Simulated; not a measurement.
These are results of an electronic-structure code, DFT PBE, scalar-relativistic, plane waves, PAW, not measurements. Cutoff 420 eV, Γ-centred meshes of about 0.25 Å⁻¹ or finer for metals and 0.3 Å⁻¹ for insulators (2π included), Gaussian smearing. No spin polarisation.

These relaxed cells of Hf₄Si both derive from the fcc lattice, more or less distorted, and differ in how Hf and Si are arranged on its sites.

Cell 1.

```
Hf Si
1.0
    -3.48034    3.48034    2.10302
     3.48034   -3.48034    2.10302
     3.48034    3.48034   -2.10302
Hf Si
4 1
Cartesian
  2.7075 1.3870 0.0000
  2.0934 -0.7729 2.1030
  1.3870 4.2532 0.0000
  0.7729 2.0934 2.1030
  0.0000 0.0000 0.0000
```

Cell 2.

```
Hf Si
1.0
     1.59716    0.92212   11.91996
    -1.59716    0.92212   11.91996
     0.00000   -1.84425   11.91996
Hf Si
4 1
Direct
  0.39338 0.39338 0.39338
  0.79613 0.79613 0.79613
  0.20387 0.20387 0.20387
  0.60662 0.60662 0.60662
  0.00000 0.00000 0.00000
```

Task: Which of the two orders is favoured, and by what margin per atom?

Result: Cell 1 (I4/m) is lower; cell 2 (R-3m) lies 84 meV/atom higher. Cell 1, 20.4 Å³/atom, no gap on its mesh: Hf has 9 Hf at 2.94–3.18 Å and 3 Si at 3.04–3.07 Å; around Si lie 12 Hf at 3.04–3.07 Å. Cell 2, 21.1 Å³/atom, no gap on its mesh: around Hf on its first site lie 3 Si at 2.83 Å and 9 Hf at 3.09–3.19 Å; around Hf on its second site lie 12 Hf at 3.09–3.24 Å; Si has 6 Hf at 2.83 Å and 6 Si at 3.19 Å. Another cell of the search lies lower still, by 72 meV/atom.

These runs have no spin–orbit coupling, which can matter for Hf. With atoms moved at random, cell 1 (by 25 meV/atom) fell into a lower structure. Cell 2 had no clear such test and can be a saddle point. Other orderings may lie lower.

Cost: 3 of the runs behind this (PBE cell relaxation; inputs of 5 to 10 atoms) took 63 s to 1.7 min of wall time each, on one thread of AMD EPYC 9R45 (Zen 5). Launch command: `dft run input.yaml --threads 1 --pin off --max-ram 2560MiB --backend cpu --events-out ev --progress --plain --runs-dir out`. The hosts were shared with other jobs. The program was a development build.
